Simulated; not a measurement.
CrI2 in the CdI2-type structure

Level of theory: DFT, PBE, scalar-relativistic, collinear spin; plane waves to 420 eV with PAW datasets, 10×10×6 k-mesh, Gaussian smearing of 0.05 eV; PAW files: the program's generated set soft_2.

```cif
data_structure
_symmetry_space_group_name_H-M 'P-3m1'
_symmetry_Int_Tables_number 164
_cell_length_a 4.0988
_cell_length_b 4.0988
_cell_length_c 7.4757
_cell_angle_alpha 90.000
_cell_angle_beta 90.000
_cell_angle_gamma 120.000
_cell_volume 108.77
loop_
_atom_site_label
_atom_site_type_symbol
_atom_site_symmetry_multiplicity
_atom_site_Wyckoff_symbol
_atom_site_fract_x
_atom_site_fract_y
_atom_site_fract_z
_atom_site_occupancy
Cr1 Cr 1 a 0.00000 0.00000 0.00000 1
I1 I 2 d 0.33333 0.66667 0.21597 1
```

This is a trial structure; measured cells of the compound in the Crystallography Open Database are in space group Cmc21.

Magnetic state: ferromagnetic, site spin moments Cr 3.70 μB.

The cell above was scaled in volume, and shape and atoms were relaxed at each volume within its symmetry. Energies are counted from the cell above.

| V (Å³/atom) | ΔE (meV/atom) | P (GPa) | largest moment (μB) |
| --- | --- | --- | --- |
| 34.26 | 1.3 | 0.30 | 3.70 |
| 34.81 | ? | ? | ? |
| 35.53 | 0.1 | 0.12 | 3.70 |
| 36.26 | 0.0 | 0.01 | 3.70 |
| 36.98 | 0.1 | -0.10 | 3.71 |
| 37.71 | 0.3 | -0.12 | 3.71 |
| 38.79 | 0.7 | -0.08 | 3.71 |
| 39.88 | 1.2 | -0.08 | 3.71 |

Task: Fill in the withheld row.

Result: ΔE (meV/atom): 0.6, P (GPa): 0.21, largest moment (μB): 3.70.

Task: Can a bulk modulus be trusted from these points?

Result: No. The energies are smooth (scatter 0.02 meV/atom), but the pressures don't fall steadily as the cell grows, and the fit's B0′ of 20.4 is out of the usual range: the curve is too flat or too lopsided over this range, as for soft or weakly bound crystals, and a third-order form can't fix it.

Spin–orbit coupling, which matters for such heavy elements, is left out. The run wasn't fully tested for a lower electronic state. Site moments are of spin, integrated over atomic spheres. The structure is built of weakly bound layers, and this functional has no dispersion term, so their spacing and all that hangs on it (volume, the soft elastic constants, low modes, dielectric constants) are poorly given. The moments were started parallel, and the real magnetic order may be another. The run is a metal.

Timing: 8 of the runs behind this (inputs of 3 atoms) took 48 to 91 s of wall time each (median 63 s), on 2 threads of Arm Neoverse V2. Launch command: `dft run input.yaml --threads 2 --pin off --max-ram 2662MiB --backend cpu --events-out ev --progress --plain --runs-dir out`. The hosts were shared, and the program was a development build.
